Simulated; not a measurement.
Equation of state of aluminium, hcp

Theory: DFT, LDA (PW92), plane waves (420 eV) with PAW, scalar-relativistic. The PAW files were generated under PBE, with cores re-solved for the functional.

The cell is scaled uniformly from the relaxed one, with fractional coordinates and shape fixed. Energies are extrapolated to zero smearing, pressures are those at the given smearing. Magnetic state: spin not included.

```tsv
V (Å³/atom)	E − E₀ (meV/atom)	P (GPa)
14.016	72.1	13.73
14.653	29.3	8.12
15.290	6.6	3.62
15.927	0.0	0.01
16.564	6.2	-2.88
17.202	22.8	-5.19
17.839	47.5	-7.03
```

Task: Fit a third-order Birch-Murnaghan equation.

Result: V₀ = 15.91 Å³/atom, B₀ = 81 GPa, B₀′ = 4.5.

Run times: 7 timed runs behind this (inputs of 2 atoms) took 0.62 to 0.94 s of wall time each (median 0.71 s), on 2 threads of Arm Neoverse V2. The hosts were shared with other jobs. The program was a development build.
